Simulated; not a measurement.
## ZnPbO₃: from a trial structure to a relaxed crystal

These are results of an electronic-structure code, DFT r2SCAN, scalar-relativistic, plane waves, PAW, not measurements.

ZnPbO₃ was placed on the cubic perovskite structure type (Pm-3m, No. 221), with Pb in place of Sr, Zn in place of Ti, at a guessed volume.

Input of the last, converged step (default PAW datasets):

```yaml
crystal:
  lattice:
    - [3.8874658324, 0.0, 0.0]
    - [0.0, 3.8874658324, 0.0]
    - [0.0, 0.0, 3.8874658324]
  atoms:
    - { symbol: Zn, position: [0.5, 0.5, 0.5] }
    - { symbol: Pb, position: [0.0, 0.0, 0.0] }
    - { symbol: O, position: [0.0, 0.5, 0.5] }
    - { symbol: O, position: [0.5, 0.0, 0.5] }
    - { symbol: O, position: [0.5, 0.5, 0.0] }
basis:
  ecutwfc: 500
kpoints:
  mp_grid: { grid: [10, 10, 10] }
hamiltonian:
  xc: r2scan
scf:
  occupations: { method: gaussian, width: 0.1 }
output:
  forces: true
  stress: true
  eigenvalues: true
relax:
  adjacent_minimum: "off"
  f_tol: 0.01
  max_steps: 80
  cell: { stress_tol: 0.05 }
```

Launched as:

```bash
dft run input.yaml --threads 1 --pin off --max-ram 2560MiB --backend cpu --events-out ev --progress --plain --runs-dir out
```

Time: 39 s on 1 thread of Intel(R) Xeon(R) 6975P-C (Granite Rapids), on a shared host, peak memory 0.58 GiB.

End of the output:

```
SCF converged after 6 iterations
Free energy (F): -16948.121680 eV
Harris-Foulkes:  -16948.121680 eV  (|F-HF|=2.55e-11)
Internal energy: -16948.100862 eV  (E = F + TS)
E sigma→0 (E₀):  -16948.111271 eV
Entropy (-TS):   -0.020818 eV (-4.164 meV/atom)
Fermi energy:    9.413430 eV
--- Per-component energies (eV) ---
  E_band       = 40.642619
  E_kinetic    = 941.725856
  E_local      = -3285.802472  (includes V_loc(G=0)·N_el)
  E_nonlocal   = 1109.081135
  E_hartree    = 1304.007332
  E_xc         = -551.970773
  E_vxc        = -514.549505  (∫ρ·V_xc dr)
  E_paw        = -12756.231364  (= ΣΔE_a)
  E_vpaw       = -851.282706  (= ΣTr[D̂ρ^β])
  E_aug_tail   = 0.002952  (compensation charges beyond the density's cutoff)
  E_vtau       = 33.452854  (kinetic-family band-sum trace: ∫τ·v_τ [+ j·A + Jᵃ·Aᵃ] dr)
  E_ewald      = -3709.600590
  E_core_change = 0.687061  (= ΣΔE_core)
  E_smearing   = -0.020818  (= −TS)
  E_closure    =  0.000000  (closes the sum)
  Σ components = -16948.121680   (vs F -16948.121680, Δ=0.00e0)
--- Forces (eV/Å), atoms counted from 1 ---
  atom   1  Zn     0.00000000     0.00000000     0.00000000
  atom   2  Pb     0.00000000     0.00000000     0.00000000
  atom   3  O      0.00000000     0.00000000     0.00000000
  atom   4  O      0.00000000     0.00000000     0.00000000
  atom   5  O      0.00000000     0.00000000     0.00000000
  max |Σ_I F_I| component: 1.76e-29 eV/Å
--- Stress (GPa, compression-positive) ---
        0.002627       0.000000       0.000000
        0.000000       0.002627       0.000000
        0.000000       0.000000       0.002627
  P = ⅓ Tr σ = 0.0026 GPa (0.026 kbar)
--- Relaxed structure (3 steps of the walk, 3 accepted, 1 SCFs on fresh bases) ---
  F+E_penalty+E_count = -16948.12167987 eV   max|allowed force component| = 2.172e-29 eV/Å   (the final SCF, on the basis selected at the relaxed cell)
  cell:  # Å, volume = 58.6135 Å³
    - [3.884476, 0.000000, 0.000000]
    - [0.000000, 3.884476, 0.0]
    - [0.000000, 0.0, 3.884476]
  atoms:
    - { symbol: Zn, position: [0.500000, 0.500000, 0.500000] }
    - { symbol: Pb, position: [0.000000, 0.000000, 0.000000] }
    - { symbol: O, position: [0.000000, 0.500000, 0.500000] }
    - { symbol: O, position: [0.500000, 0.000000, 0.500000] }
    - { symbol: O, position: [0.500000, 0.500000, 0.000000] }
```

Absolute energies hang on the potentials; compare differences alone.

The result has space group Pm-3m (No. 221). Around Zn lie 6 O at 1.94 Å; Pb is coordinated by 12 O at 2.75 Å; O is coordinated by 2 Zn at 1.94 Å.

Against the elements it lies at -0.73 eV/atom. Formation energies are uncorrected and refer to the elements' standard structures at the same level (O₂ as a molecule).

The k mesh leaves about 4 meV/atom of noise in metals. Spin–orbit coupling is left out.

A later test with randomly moved atoms lowered the energy by 446 meV/atom on a coarse mesh, so it isn't stable against such moves and is likely a saddle point held by symmetry.